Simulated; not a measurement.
**WC-type EuS**

Computed with an electronic-structure code (plane waves, PAW, 420 eV cutoff): PBE+U (U_eff = 6 eV on Eu 4f), scalar-relativistic, collinear spin, 8×8×6 k-mesh, Gaussian smearing of 0.05 eV. The datasets are the program's generated set soft_2.

```cif
data_structure
_symmetry_space_group_name_H-M 'P 1'
_symmetry_Int_Tables_number 1
_cell_length_a 4.0908
_cell_length_b 4.0908
_cell_length_c 3.7474
_cell_angle_alpha 90.000
_cell_angle_beta 90.000
_cell_angle_gamma 120.000
_cell_volume 54.31
loop_
_atom_site_label
_atom_site_type_symbol
_atom_site_fract_x
_atom_site_fract_y
_atom_site_fract_z
_atom_site_occupancy
Eu1 Eu 0.00000 0.00000 0.00000 1
S1 S 0.66667 0.33333 0.50000 1
```

This is a trial structure: such lanthanide and actinide compounds mostly take the rock-salt structure.

The geometry is fixed. Moments are started on Eu in several ways. q is the propagation vector of an order in a doubled cell, in units of this cell's reciprocal vectors; doubled cells take an equivalent mesh or are counted from a ferromagnetic run in the same cell, unless said otherwise. Energies count from the first row, the state in which the cell was relaxed.

The starts:
- ferromagnetic
- no spin polarisation
- antiparallel, q = (0, 0, 1/2)
- antiparallel, q = (0, 1/2, 0)
- antiparallel, q = (0, 1/2, 1/2)

(1) Which start ends lowest?

Answer:

(1) Lowest: ferromagnetic, though «antiparallel, q = (0, 0, 1/2)» and «antiparallel, q = (0, 1/2, 0)» lie within 1.5 meV/atom, too near to part.

```
                          start  largest typed moment (μB)  ΔE (meV/atom)  gap on the mesh (eV)  P (GPa)  final spin moments (μB)
                  ferromagnetic                      7.57*            0.0                  1.21      0.0         Eu 6.88; S -0.06
           no spin polarisation                       0.00         5818.6                 metal     -4.2                     none
  antiparallel, q = (0, 0, 1/2)                      7.00*            1.0                  1.78      0.0           Eu 6.89, -6.89
  antiparallel, q = (0, 1/2, 0)                      7.00*            1.5                  1.60      0.1           Eu 6.89, -6.89
antiparallel, q = (0, 1/2, 1/2)                      7.00*            3.2                  1.76      0.1           Eu 6.88, -6.88
```

A star marks runs that didn't start from the typed moments alone: they went on from the state of an earlier run.

The row without spin polarisation prices the pairing of the open shell's electrons, in one of several fillings that the shell can take under U, not a magnetic ordering energy.

Only orders that fit these small cells were tried, so the real crystal's order may be another.

Hund's first rule gives Eu²⁺ with 7 f electrons 7 unpaired spins, a spin moment of 7 μB; the run has 6.88 μB on Eu (atomic spheres) and 7.00 f electrons on orthogonalised orbitals. The moment is close to the ion's, so in this run the shell is localised and nearly fully polarised.

Scalar-relativistic only: spin–orbit splittings of the heavy atoms' levels are missing. Site moments are of spin, integrated over atomic spheres.

Run times: 7 of the runs behind this (inputs of 2 to 4 atoms) took 4.3 to 32 s of wall time each (median 13 s), on 2 threads of Arm Neoverse V2. For example: PBE+U single point (5 runs, 2 to 4 atoms), 4.3 to 32 s each; PBE+U fixed-volume relaxation (2 atoms), 13 s. Launch command: `dft run input.yaml --threads 2 --pin off --max-ram 2662MiB --backend cpu --events-out ev --progress --plain --runs-dir out`. This isn't a like-for-like benchmark. The hosts were shared with other jobs. The program was a development build.
